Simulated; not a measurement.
# Notes on BeTe

```
Be Te
1.0
    -0.01402    2.77706    2.70566
     2.71549    0.01261    2.67903
     2.69016    2.72511    0.03793
Be Te
1 1
Direct
  0.00413 0.00409 0.01563
  0.24583 0.25641 0.25056
```

The numbers come from plane-wave PAW DFT: r2SCAN, no spin polarisation, 500 eV, 6×6×6 (shifted by 0.5, 0, 0.5 steps) k points, gaussian occupations (width 0.05 eV). Nothing was relaxed.

**Stress.** The pressure is 10.1 GPa (compression positive), so with the atoms held at these fractions the cell would first expand. The principal stresses 6.9, 10.8, 12.4 GPa differ, so its shape would change too.
**Formation energy.** -0.37 eV an atom against the elements' usual phases (free molecules for gases, crystals otherwise, with no correction for O₂ or N₂), so it is bound against them; other compounds may still compete. Relaxing would lower it.
**Charges.** Bader charges in e: Be +1.56, Te -1.56. In the mean Be gives up most and Te takes most.
**Electronic structure.** The gap on the k mesh is 2.07 eV; the mesh may miss the band edges, so the true gap of this level can be smaller.
**Forces.** The largest is on Te2 (and as large on other atoms): 0.65 eV/Å, components (0.18, 0.56, 0.29). It makes 155° with the line to a nearest neighbour, Be1 at 2.29 Å, pointing away from it.

Origin: a known structure type with other elements, at an estimated volume, so it need not be a known compound. Caveats: an odd or shifted mesh can miss the band edges, so this level's true gap may be smaller; no spin-orbit coupling, which can shift this gap by tenths of an eV.

Cost: the run behind this (2 atoms in its input) took 40 s (wall time) on one thread (processor not recorded). The program was a development build.
